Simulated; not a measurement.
# Cs, simple cubic: geometry optimisation

Method: DFT, revPBE, plane waves (420 eV) with PAW, scalar-relativistic. The PAW files were generated under PBE, with cores re-solved for the functional.

k-point mesh 7×7×7, Fermi-Dirac smearing 0.1 eV, no spin polarisation. Cell and atoms relax.

Starting structure:

```
CELL_PARAMETERS angstrom
4.92260 0.00000 0.00000
0.00000 4.92260 0.00000
0.00000 0.00000 4.92260
ATOMIC_POSITIONS crystal
Cs 0.00000 0.00000 0.00000
```

What cell does the relaxation end in?

Pm-3m with a = 5.200 Å; 140.62 Å³ per atom against 119.28 at the start (17.9 %).

How much energy does the relaxation gain?

17.8 meV per atom.

Path of the relaxation (the plane waves are chosen anew near the end, which can shift the energy a little):

```
step  E − E(final) (meV/atom)  V (Å³/atom)  P (GPa)  max force (eV/Å)
   0                    17.77      119.284     0.29             0.000
   1                    15.26      120.729     0.27             0.000
   2                     0.49      137.596     0.04             0.000
   3                     0.10      140.620     0.01             0.000
   4                     0.00      140.620     0.01             0.000
```

Cost: the revPBE relaxation behind this needed 4.6 s of wall time on 2 threads (processor not recorded). The program was a development build.
